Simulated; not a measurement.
## HgS: levels along high-symmetry lines

```
CELL_PARAMETERS angstrom
0.00000 2.78316 2.78316
2.78316 0.00000 2.78316
2.78316 2.78316 0.00000
ATOMIC_POSITIONS crystal
Hg 0.00000 0.00000 0.00000
S 0.50000 0.50000 0.50000
```

Atom numbers follow the list: Hg1, S2.

The structure comes from a relaxation in the same program, started in the rocksalt type, and has space group Fm-3m. Whether it is a known phase or the ground state wasn't checked.

No spin–orbit coupling, which matters for the heavy atoms here.

The calculation used DFT, r2SCAN, all-electron LAPW, scalar-relativistic.

The runs use a Γ-centred 14×14×14 k mesh, Fermi–Dirac smearing of 0.05 eV, basis error target 0.5 meV/atom, no spin polarisation.

Points in fractions of the reciprocal vectors of this cell: Γ (0, 0, 0), X (0.5, 0, 0.5), U (0.625, 0.25, 0.625), K (0.375, 0.375, 0.75), L (0.5, 0.5, 0.5), W (0.5, 0.25, 0.75). The path joins them by straight lines in the order Γ–X–U–K–Γ–L–W–X; legs that retrace an earlier one aren't tabulated. Energies are in eV from the Fermi level.

Problem. List the levels at U between -14 and 6 eV.

Solution. -12.67, -6.75, -6.68, -6.35, -6.11, -5.81, -4.12, -3.74, -1.53, 1.05.

Problem. List the levels at W between -14 and 6 eV.

Solution. -12.65, -6.87, -6.53 (×2), -6.05, -5.60, -3.62, -3.35 (×2), 2.38.

Problem. List the levels at K between -14 and 6 eV.

Solution. -12.67, -6.75, -6.68, -6.35, -6.11, -5.81, -4.12, -3.74, -1.53, 1.05.

Problem. What is the band gap?

Solution. none: bands cross the Fermi level, a metal.

Run time: the run behind this (2 atoms in its input) took 34 s (wall time) on one thread (processor not recorded). The program was a development build.
